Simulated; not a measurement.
All numbers below come from DFT PBE, scalar-relativistic, plane waves, PAW. All cells share a 420 eV cutoff and Γ-centred k meshes spaced at most about 0.3 Å⁻¹ (2π included). No spin polarisation.

These are static total energies at zero pressure.

Two relaxed structures of Mg2BeS3:

A.

```yaml
crystal:
  lattice:
    - [3.30337, -5.80728, 0.00000]
    - [3.30337, 5.80728, 0.00000]
    - [-2.02168, 0.00000, 6.21046]
  atoms:
    - { symbol: Mg, position: [0.41407, 0.58347, 0.50022] }
    - { symbol: Mg, position: [0.58347, 0.41407, 0.00022] }
    - { symbol: Mg, position: [0.24225, 0.75859, 0.99939] }
    - { symbol: Mg, position: [0.75859, 0.24225, 0.49939] }
    - { symbol: Be, position: [0.91963, 0.07431, 0.99489] }
    - { symbol: Be, position: [0.07431, 0.91963, 0.49489] }
    - { symbol: S, position: [0.04018, 0.17156, 0.34609] }
    - { symbol: S, position: [0.57256, 0.74333, 0.89270] }
    - { symbol: S, position: [0.17156, 0.04018, 0.84609] }
    - { symbol: S, position: [0.74333, 0.57256, 0.39270] }
    - { symbol: S, position: [0.34535, 0.88471, 0.39171] }
    - { symbol: S, position: [0.88471, 0.34535, 0.89171] }
```

B.

```yaml
crystal:
  lattice:
    - [-1.89319, 5.75025, 2.74714]
    - [1.89319, -5.75025, 2.74714]
    - [1.89319, 5.75025, -2.74714]
  atoms:
    - { symbol: Mg, position: [0.33661, 0.99832, 0.33829] }
    - { symbol: Mg, position: [0.66004, 0.99832, 0.66171] }
    - { symbol: Be, position: [0.99394, 0.99394, 0.00000] }
    - { symbol: S, position: [0.92940, 0.77727, 0.15214] }
    - { symbol: S, position: [0.62513, 0.77727, 0.84786] }
    - { symbol: S, position: [0.20488, 0.70488, 0.50000] }
```

Question: Which would you expect to be lower, and how large is the difference?

Answer: A is lower, by 9 meV/atom. A has Mg and Be ordered on zinc blende sites, space group Cc (No. 9), 19.9 Å³/atom and a gap of 3.44 eV on its mesh; B has Mg and Be ordered on zinc blende sites, space group Imm2 (No. 44), 19.9 Å³/atom and a gap of 3.37 eV. In A, Mg on its first site is surrounded by 4 S at 2.44–2.49 Å; around Be lie 4 S at 2.13–2.19 Å; S on its first site is surrounded by 2 Be at 2.16–2.19 Å and 2 Mg at 2.47–2.49 Å; 3 more sites not described. In B, around Mg lie 4 S at 2.44–2.46 Å; Be is surrounded by 4 S at 2.12–2.22 Å; S on a site of symmetry m has 1 Be at 2.12 Å and 3 Mg at 2.44–2.46 Å; 1 more site not described. Both come from invented guesses. The lowest form computed isn't among them: it has Mg and Be ordered on wurtzite sites, space group Cmc2_1 (No. 36), 19.8 Å³/atom and lies 19 meV/atom below the best shown.

Kohn–Sham gaps at this level usually fall short of measured ones. Cells relaxed within their symmetry can be saddle points. Some candidate types were left out of the draw beforehand, so a known form may be missing.
